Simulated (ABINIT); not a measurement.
Write an ASE script for ABINIT 10.8.3 (patched build) that does the following.

| Property | Result |
| --- | --- |
| Task | single point |
| Functional | PBE |
| Potentials or basis | JTH PAW PBE v2.0 |
| Cutoff | 435 eV |
| k mesh | 11 × 11 × 7 |
| Occupations | fermi-dirac, width 0.05 eV |
| Spin | no spin polarisation |
| Fine-grid cutoff | 870.764 eV |

Crystal: NbW.

```
CELL_PARAMETERS angstrom
2.80065 0.00000 0.00000
-1.40033 2.42543 0.00000
0.00000 0.00000 3.99328
ATOMIC_POSITIONS crystal
Nb 0.33333 0.66667 0.00000
W 0.66667 0.33333 0.50000
```

The cell was built by a generator and needn't be a form met in nature.

These files were run (other wordings do the same):

run.py

```python
import json, os
import numpy as np
from ase.units import GPa
from ase.calculators.abinit import Abinit, AbinitProfile
from ase import Atoms

atoms = Atoms(['Nb', 'W'],
              cell=[[2.80065031, 0.0, 0.0], [-1.40032515, 2.42543431, 0.0], [0.0, 0.0, 3.9932808]],
              scaled_positions=[[0.33333333, 0.66666667, 0.0], [0.66666667, 0.33333333, 0.5]],
              pbc=True)

profile = AbinitProfile(command='abinit', pp_paths=[os.path.abspath('pseudos')])
params = dict(
    pps='pawxml', xc='PBE',
    ecut=435.3822,
    pawecutdg=870.7644,
    pawxcdev=0,
    kptopt=1,
    ngkpt=[11, 11, 7],
    nshiftk=1,
    shiftk=[0.0, 0.0, 0.0],
    ixc=11,
    nband=18,
    occopt=3,
    tsmear=0.05,
    nstep=100,
    tolvrs=1e-09,
    prtwf=0,
    prtden=0,
)

atoms.calc = Abinit(profile=profile, directory='run', **params)
energy = atoms.get_potential_energy()
forces = atoms.get_forces()
stress = atoms.get_stress()
print(f'energy {energy:.6f} eV')
print('forces (eV/A)')
print(np.round(forces, 5))
print('stress (GPa, Voigt, tension positive)', np.round(stress / GPa, 4))
json.dump(dict(energy=energy, forces=forces.tolist(), stress=stress.tolist(), cell=atoms.cell.tolist(), frac=atoms.get_scaled_positions(wrap=False).tolist()), open('results.json', 'w'))
```

Potentials or basis: JTH PAW PBE v2.0.

Run with:

```bash
$ python run.py
```

Results of the run:

```json
{"Pressure": "86.2 GPa", "Band gap on the k mesh": "none (metal or under the smearing width)", "Valence electrons inside the program's atomic spheres": "Nb 10.67; W 12.24"}
```

Caveat: the pressure on the cell as given is tens of GPa.

Run time: 26 s on 1 thread of Arm Neoverse V1, on a shared host, peak memory 0.1 GiB.
